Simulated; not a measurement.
GaSb in the wurtzite structure, relaxed with r2SCAN in a PAW code. Space group P6_3mc (No. 186), hexagonal; a = 4.324 Å, c = 7.120 Å in the conventional setting, 28.82 Å³ an atom. Ga has 4 Sb at 2.65–2.66 Å; Sb has 4 Ga at 2.65–2.66 Å.

The axes x, y and z are those of this cell:
```
CELL_PARAMETERS angstrom
4.32364 0.00000 0.00000
-2.16182 3.74438 0.00000
0.00000 0.00000 7.11996
ATOMIC_POSITIONS crystal
Ga 0.33333 0.66667 0.00045
Ga 0.66667 0.33333 0.50045
Sb 0.33333 0.66667 0.37455
Sb 0.66667 0.33333 0.87455
```

Unstrained: With r2SCAN the gap is 0.407 eV and direct, at Γ. HSE06 gives a direct gap of 0.702 eV at Γ. Meshes: r2SCAN 12×12×4, HSE06 6×6×4. Strains are changes of length per length. After each strain the atoms were relaxed again with r2SCAN within the symmetry that the strain leaves, so tilts or polar shifts that break it weren't tested; points keep the names that they have in the unstrained zone. Simulation only: spin-unpolarised, and no claim that this is the phase found in nature.

(1) Apply uniaxial +2.5 % along z, other directions held. How far does the gap move, against the unstrained cell?

(2) Apply isotropic +1.5 % on every length. How far does the gap move, against the unstrained cell?

(3) Apply isotropic +1.0 % on every length. How far does the gap move, against the unstrained cell?

(4) Apply epitaxial +4.0 % in the xy plane, free normal strain -1.30 %. How far does the gap move, against the unstrained cell?

(5) Order the strained cells by their HSE06 gap, smallest first.
A. isotropic +1.0 % on every length
B. isotropic +1.5 % on every length
C. uniaxial +2.5 % along z, other directions held
D. epitaxial +4.0 % in the xy plane

Results:

(1) r2SCAN: the gap goes from 0.407 to 0.139 eV (-0.268 eV); so small a gap is at the limit of these settings; with r2SCAN the top three valence levels at Γ, grouped 2+1 from the top over 198 meV, become 2+1 over 381 meV. HSE06: the gap goes from 0.702 to 0.453 eV (-0.249 eV). The r2SCAN energy rises by 6.0 meV an atom.

(2) r2SCAN: the gap goes from 0.407 to 0.088 eV (-0.319 eV); so small a gap is at the limit of these settings; with r2SCAN the top three valence levels at Γ, grouped 2+1 from the top over 198 meV, become 2+1 over 188 meV. HSE06: the gap goes from 0.702 to 0.395 eV (-0.307 eV). The r2SCAN energy rises by 9.2 meV an atom.

(3) r2SCAN: the gap goes from 0.407 to 0.192 eV (-0.215 eV); with r2SCAN the top three valence levels at Γ, grouped 2+1 from the top over 198 meV, become 2+1 over 189 meV. HSE06: the gap goes from 0.702 to 0.513 eV (-0.189 eV). The r2SCAN energy rises by 4.2 meV an atom.

(4) r2SCAN: gap 0.41 before, 0 after (eV); it has closed. HSE06: the gap goes from 0.702 to 0.042 eV (-0.660 eV); so small a gap is at the limit of these settings. The r2SCAN energy rises by 34.9 meV an atom.

(5) D (0.04 eV), B (0.40 eV), C (0.45 eV), A (0.51 eV).

Spin-orbit coupling is left out, which matters wherever the heavy atoms make up the band edges.

The meshes of the hybrids are coarse, so their gaps aren't converged to the digits shown.

The splittings at Γ are without spin-orbit coupling, which regroups them where it is of like size or larger.

Wall times with 4 atoms in the input: r2SCAN single point (5 runs), 13 to 17 s each; HSE06 single point (5 runs), 3.1 to 3.8 min each. They ran on 2 threads (processor not recorded). Launch command: `dft run input.yaml --threads 2 --pin off --max-ram 2211MiB --backend cpu --events-out ev --progress --plain --runs-dir out`. This isn't a like-for-like benchmark. The program was a development build.
